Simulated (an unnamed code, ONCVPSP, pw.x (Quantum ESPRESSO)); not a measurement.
**From atom to crystal: ONCV potential for samarium**

* Element: Sm
* Generator: ONCVPSP 4.0.1.1 (patched build)
* Type: optimised norm-conserving Vanderbilt (ONCV)
* Functional: LDA (Perdew-Wang 92)
* Relativity: scalar-relativistic
* Frozen core: [Kr] 4d10
* Valence charge: 16
* Reference configuration: 4f5.5 5s2 5p6 5d0.5 6s2
* Partial waves: 5s+6s: rc 2.45 bohr, ncon 5, nbas 9, qcut 6.4 1/bohr, 2 projectors; 5p: rc 2.65 bohr, ncon 4, nbas 8, qcut 4.2 1/bohr, 3 projectors, debl 2.3 Ha; 5d: rc 2.80 bohr, ncon 5, nbas 9, qcut 3.8 1/bohr, 1 projector; 4f: rc 1.60 bohr, ncon 3, nbas 8, qcut 9.9 1/bohr, 3 projectors, debl 3.1 Ha
* Local potential: polynomial inside 1.55 bohr (lpopt 5, dvloc0 1 Ha)
* Core correction: Teter function fitted to the true core (icmod 2), fcfact 0.45

Atomic tests: cutoffs needed: 43 Ha and 48 Ha (the cutoffs (Ha) at which the residual kinetic energy of the hardest occupied pseudo-wave falls to 1 and 0.1 mHa per electron); ghost test: no bound ghost flagged; GHOST(+) flagged for s at 106.2 eV; configuration tests: tests left out (the all-electron energies of this program are off by 10 to 40 meV for near-neutral 4f atoms).

Crystal test: diamond Sm in pw.x 7.5, no spin, 9³ k-points, Fermi–Dirac smearing 0.01 Ry, cutoffs 115/460 Ry. The reference is all-electron LAPW (unnamed code) with the same functional, mesh and smearing; V0 and B0 come from Birch–Murnaghan fits to the pressures at five volumes. Errors are pseudo minus all-electron; Δ is the rms difference of the E(V) curves that follow from these fits, minima aligned, over ±6 % about the mean V0. Mesh and smearing are coarse, so the numbers serve the comparison and aren't converged zero-temperature values; the lattice is a test structure that the element need not adopt. Spin polarisation and strong correlation are left out, which matters for this element.

All-electron: a0 = 5.390 Å (V0 = 19.58 Å³/atom), B0 = 152.1 GPa.

Problem. How far does the potential miss the all-electron equation of state?

Solution. mean pressure error (GPa): -1.85; a0 (Å): 5.368; a0 error (%): -0.41; B0 error (%): +2.1; Δ (meV/atom): 8.0. The largest radius (2.80 bohr) exceeds half the bond length (2.20 bohr), so the spheres overlap, which is one possible source of error among others. Atomic configuration tests: tests left out (the all-electron energies of this program are off by 10 to 40 meV for near-neutral 4f atoms).

| V (Å³/atom) | P all-electron (GPa) | P pseudo (GPa) |
| --- | --- | --- |
| 18.579 | 9.18 | 6.95 |
| 19.068 | 4.31 | 2.29 |
| 19.557 | 0.15 | -1.69 |
| 20.046 | -3.38 | -5.04 |
| 20.535 | -6.37 | -7.88 |

Problem. At the middle volume, how do free energy and pressure move when the wave cutoff is lowered (ecutrho kept at four times it)?

Solution.

| cutoff (Ry) | shift of F (meV/atom) | shift of P (GPa) |
| --- | --- | --- |
| 52 | +28421.3 | -765.18 |
| 69 | +3836.8 | -216.12 |
| 92 | +26.6 | -4.40 |

The run at the middle volume (35 k-points, 11 iterations) took about 4.2 min on one core of a shared host (Neoverse-N1, 64 threads, 124 GiB, load 61).
